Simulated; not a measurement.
**AlNi$_{2}$: computed properties**

Computed with DFT PBE, scalar-relativistic, plane waves, PAW.

Plane waves to 420 eV, a k mesh through Γ of 10×10×10 on the computed 6-atom cell and Gaussian smearing (0.10 eV); no spin polarisation.

The structure is relaxed at this level of theory with its symmetry kept, and needn't be the ground state of this composition.

```cif
data_structure
_symmetry_space_group_name_H-M 'Cmcm'
_symmetry_Int_Tables_number 63
_cell_length_a 7.7361
_cell_length_b 4.3628
_cell_length_c 4.1572
_cell_angle_alpha 90.000
_cell_angle_beta 90.000
_cell_angle_gamma 90.000
_cell_volume 140.31
loop_
_atom_site_label
_atom_site_type_symbol
_atom_site_symmetry_multiplicity
_atom_site_Wyckoff_symbol
_atom_site_fract_x
_atom_site_fract_y
_atom_site_fract_z
_atom_site_occupancy
Al1 Al 4 c 0.00000 0.80372 0.75000 1
Ni1 Ni 8 g 0.83194 0.32211 0.75000 1
```

| Property | Result |
| --- | --- |
| Space group | Cmcm (No. 63) |
| Volume per atom | 11.69 Å³ |
| Formation energy from the elements' standard states (uncorrected) | -0.447 eV/atom |
| Kohn–Sham band gap | none (metal) |
| Density of states at the Fermi level | 4.4 states/eV per cell |
| Orbital (Löwdin) character within 0.5 eV of the Fermi level | Ni 3d 85 %, Al 3p 9 % |
| Bader charge by site (e) | Al (2 in the cell) 1.66, Ni (4 in the cell) -0.83 |

A magnetic start lost its moments in a first run, so spin was left out; other magnetic orders weren't tried.

The cell was found from a structure generator's guess, not taken from experiment. Löwdin shares on free-atom orbitals overweight diffuse shells.

Wall-clock times with 6 atoms in the input, where recorded: PBE single point (2 runs), 15 to 44 s each; PBE cell relaxation, 64 s. They ran on 4 threads of Arm Neoverse V1. Launch command: `dft run input.yaml --threads 4 --pin off --max-ram 8192MiB --backend cpu --events-out ev --progress --plain --runs-dir out`. The times give a sense of scale, and aren't a controlled comparison. The hosts were shared, so the times are rough. The program was a development build.
